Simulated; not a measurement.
## ZrAl3, a known structure type with other elements, at an estimated volume

```
Al Zr
1.0
     3.86025    0.00000    0.00000
     0.00000    3.86025    0.00000
     0.00000    0.00000    3.86025
Al Zr
3 1
Direct
  0.00000 0.50000 0.50000
  0.50000 0.00000 0.50000
  0.50000 0.50000 0.00000
  0.00000 0.00000 0.00000
```

Single point with PBE, no spin polarisation. Cutoff 420 eV, PAW datasets, 7×7×7 Γ-centred k mesh, methfessel-paxton filling (width 0.0532 eV).

What is the formation energy?

-0.25 eV an atom against the elements' usual phases (free molecules for gases, crystals otherwise, with no correction for O₂ or N₂), so it is bound against them; other compounds may still compete. Relaxing would lower it.

What does the stress say?

The pressure is 27.3 GPa (compression positive), so with the atoms held at these fractions the cell would first expand.

Is there a gap?

It is a metal, with about 1.7 states/eV a cell as the mean within 0.25 eV of the Fermi level, mostly Zr d (49 %) and Al p (32 %).

Which element gives electrons and which takes them?

Bader charges in e: Zr +0.34, Al -0.11. In the mean Zr gives up most and Al takes most.

Origin: a known structure type with other elements, at an estimated volume, so it need not be a known compound. Caveats: atoms or cell far from equilibrium.

Run time: the run behind this (4 atoms in its input) needed 29 s (wall time) on one thread (processor not recorded). The program was a development build.
